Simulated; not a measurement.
**La3In (antiAuCu3): zero-pressure volume and bulk modulus with PBE + D4**

One table from this session's results is given with a row withheld; the runs are named, their logs left out.

Computed with an electronic-structure code (DFT PBE + D4, scalar-relativistic, plane waves, PAW, unless a step's input says otherwise).

## The starting structure

It takes space group Pm-3m (No. 221, cubic). The conventional cell has a = 5.085 Å, b = 5.085 Å, c = 5.085 Å, α = 90.00°, β = 90.00°, γ = 90.00°. La (site symmetry 4/mmm) has 8 La at 3.60 Å and 4 In at 3.60 Å as nearest neighbours. In (site symmetry m-3m) has 12 La at 3.60 Å as nearest neighbours.

Structure file:

```cif
data_structure
_symmetry_space_group_name_H-M 'Pm-3m'
_symmetry_Int_Tables_number 221
_cell_length_a 5.0854
_cell_length_b 5.0854
_cell_length_c 5.0854
_cell_angle_alpha 90.000
_cell_angle_beta 90.000
_cell_angle_gamma 90.000
_cell_volume 131.52
loop_
_atom_site_label
_atom_site_type_symbol
_atom_site_symmetry_multiplicity
_atom_site_Wyckoff_symbol
_atom_site_fract_x
_atom_site_fract_y
_atom_site_fract_z
_atom_site_occupancy
La1 La 3 c 0.00000 0.50000 0.50000 1
In1 In 1 a 0.00000 0.00000 0.00000 1
```

At PBE, an earlier run found -0.32 GPa for this cell of 32.879 Å³/atom (6×6×6 mesh), no gap.

The first run:

The input, input.yaml:

```yaml
crystal:
  lattice:
    - [5.085402317, 0.0, 0.0]
    - [0.0, 5.085402317, 0.0]
    - [0.0, 0.0, 5.085402317]
  atoms:
    - { symbol: La, position: [0.0, 0.5, 0.5] }
    - { symbol: La, position: [0.5, 0.5, 0.0] }
    - { symbol: La, position: [0.5, 0.0, 0.5] }
    - { symbol: In, position: [0.0, 0.0, 0.0] }
basis:
  ecutwfc: 420
  ecutrho_ratio: 4
kpoints:
  mp_grid: { grid: [6, 6, 6] }
hamiltonian:
  xc: pbe
  dispersion: d4
scf:
  occupations: { method: gaussian, width: 0.05 }
output:
  forces: true
  stress: true
  eigenvalues: true
```

Command:

```bash
$ dft run input.yaml --threads 4 --pin off --max-ram 6144MiB --backend cpu --events-out ev --progress --plain --runs-dir out
```

Steps of the session up to this table: At the given cell; Stepping to 32.468 Å³/atom; Stepping to 31.294 Å³/atom; Volume × 0.98 of the new zero; Volume × 1.02 of the new zero; Volume × 0.96 of the new zero; Volume × 1.04 of the new zero.

One of the session's tables, all rows but one given; the rest of the session is left out.

It belongs to the step «Energy and pressure against volume». 

| volume (Å³/atom) | energy (meV/atom) | pressure (GPa) |
| --- | --- | --- |
| 30.042 | 7.21 | 1.91 |
| 30.668 | 1.76 | 0.91 |
| 31.294 | 0.00 | 0.01 |
| 31.920 | ? | ? |
| 32.546 | 6.24 | -1.52 |

Q: Estimate the row for volume (Å³/atom) = 31.920 from the others.

Worked estimate for «energy (meV/atom)». A straight line through the neighbours (31.294, 0.00) and (32.546, 6.24) gives 0.00 + (6.24 − 0.00) × (31.920 − 31.294) / (32.546 − 31.294) = 3.12; a parabola fitted to 3 rows on both sides gives 1.49.

The run gave: energy (meV/atom): 1.60; pressure (GPa): -0.80. In «energy (meV/atom)» the line misses by +1.52 and the parabola by -0.11.

Timing: 8 of the runs behind this (inputs of 4 atoms) needed 1.3 to 1.4 s of wall time each (median 1.3 s), on 4 threads of Arm Neoverse V2. Among them: PBE single point, 1.4 s. The hosts were shared, and the program was a development build.
